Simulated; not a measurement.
Rb, omega (AlB2-type): geometry optimisation

Computed with DFT, BLYP, plane waves (420 eV) with PAW, scalar-relativistic. (PAW data from PBE, frozen cores regenerated.)

k-point mesh 5×5×7, Fermi-Dirac smearing 0.1 eV, no spin polarisation. Cell and atoms relax.

Starting structure:

```xyz
3
Lattice="7.8957 0.0000 0.0000 -3.9478 6.8379 0.0000 0.0000 0.0000 4.8401" Properties=species:S:1:pos:R:3 pbc="T T T"
Rb    0.0000    0.0000    0.0000
Rb    0.0000    4.5586    2.4200
Rb    3.9478    2.2793    2.4200
```

What cell does the relaxation end in?

P6/mmm with a = 8.220 Å, c = 4.939 Å (c/a = 0.601); 96.34 Å³ per atom against 87.10 at the start (10.6 %).

How much energy does the relaxation gain?

8.1 meV per atom.

The BLYP relaxation behind this (3 atoms in its input) took 13 s (wall time) on 2 threads (processor not recorded). The program was a development build.
